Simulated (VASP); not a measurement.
# Sr3Ti2O7: relaxation of the atoms with PBE+D3(BJ)

Sr3Ti2O7, a slab with vacuum:

```
Sr O Ti
1.0
     3.91299    0.00000    0.00000
     0.00000    3.91299    0.00000
     0.00000    0.00000   28.60566
Sr O Ti
3 7 2
Direct
  0.00000 0.00000 0.36321
  0.00000 0.00000 0.50000
  0.00000 0.00000 0.63679
  0.50000 0.50000 0.36321
  0.00000 0.50000 0.43160
  0.50000 0.00000 0.43160
  0.50000 0.50000 0.50000
  0.00000 0.50000 0.56840
  0.50000 0.00000 0.56840
  0.50000 0.50000 0.63679
  0.50000 0.50000 0.43160
  0.50000 0.50000 0.56840
```

The cell was built by a generator and needn't be a form met in nature.

```
Program                : VASP 6.6.1
Task                   : relaxation of the atoms
Functional             : PBE
Dispersion             : D3(BJ)
Potentials or basis    : VASP PAW PBE potentials, release 64 (Sr_sv, O, Ti_sv)
Cutoff                 : 520 eV
k mesh                 : 9 × 9 × 1
Occupations            : gaussian, width 0.05 eV
Spin                   : no spin polarisation
Dipole correction      : yes
Further INCAR settings : ALGO = Normal; EDIFF = 1e-07; IBRION = 2; EDIFFG = -0.02; NSW = 90
```

The energy gained by relaxing is 26.9 meV/atom and the ionic steps are 12. The largest force after relaxing is 0.017 eV/Å, the band gap on the k mesh is 1.96 eV, indirect (least direct gap 2.16 eV) and the dispersion energy per atom is -0.207 eV.

Forces on the atoms (eV/Å):
```
Sr   0.000  0.000  0.013
Sr   0.000  0.000  0.000
Sr   0.000  0.000 -0.013
O    0.000  0.000 -0.008
O    0.000  0.000 -0.011
O    0.000  0.000 -0.011
O    0.000  0.000  0.000
O    0.000  0.000  0.011
O    0.000  0.000  0.011
O    0.000  0.000  0.008
Ti   0.000  0.000  0.017
Ti   0.000  0.000 -0.017
```

The path:
```tsv
step	energy change (eV)	largest force (eV/Å)	pressure (GPa)
1	0.0000	1.4080	-1.22
2	-0.2305	0.7439	-1.33
3	-0.2796	0.4505	-1.36
4	-0.3103	0.1889	-1.07
5	-0.3172	0.3100	-0.84
6	-0.3174	0.2627	-0.73
7	-0.3210	0.0512	-0.78
8	-0.3215	0.0301	-0.76
9	-0.3219	0.0460	-0.70
10	-0.3222	0.0349	-0.70
11	-0.3226	0.0601	-0.67
12	-0.3228	0.0165	-0.65
```

Final structure:
```xyz
12
Lattice="3.9130 0.0000 0.0000 0.0000 3.9130 0.0000 0.0000 0.0000 28.6057" Properties=species:S:1:pos:R:3 pbc="T T T"
Sr    0.0000    0.0000   10.5623
Sr    0.0000    0.0000   14.3028
Sr    3.9130    3.9130   18.0433
O     1.9565    1.9565   10.3565
O     0.0000    1.9565   12.3298
O     1.9565    0.0000   12.3298
O     1.9565    1.9565   14.3028
O     0.0000    1.9565   16.2758
O     1.9565    0.0000   16.2758
O     1.9565    1.9565   18.2492
Ti    1.9565    1.9565   12.2919
Ti    1.9565    1.9565   16.3137
```

Levels at points of the mesh, in eV from the valence-band top:
| k point | band 44 | band 45 | band 46 | band 47 | band 48 | band 49 | band 50 | band 51 | band 52 | band 53 |
| --- | --- | --- | --- | --- | --- | --- | --- | --- | --- | --- |
| (0.00, 0.00, 0.00) | -0.63 | -0.63 | -0.34 | -0.20 | -0.20 | 1.96 | 2.03 | 2.74 | 2.74 | 2.91 |

Run time: 25 min on 4 MPI ranks on Intel(R) Xeon(R) Platinum 8559C (Emerald Rapids), with other jobs on the host, peak memory 0.71 GiB a rank.
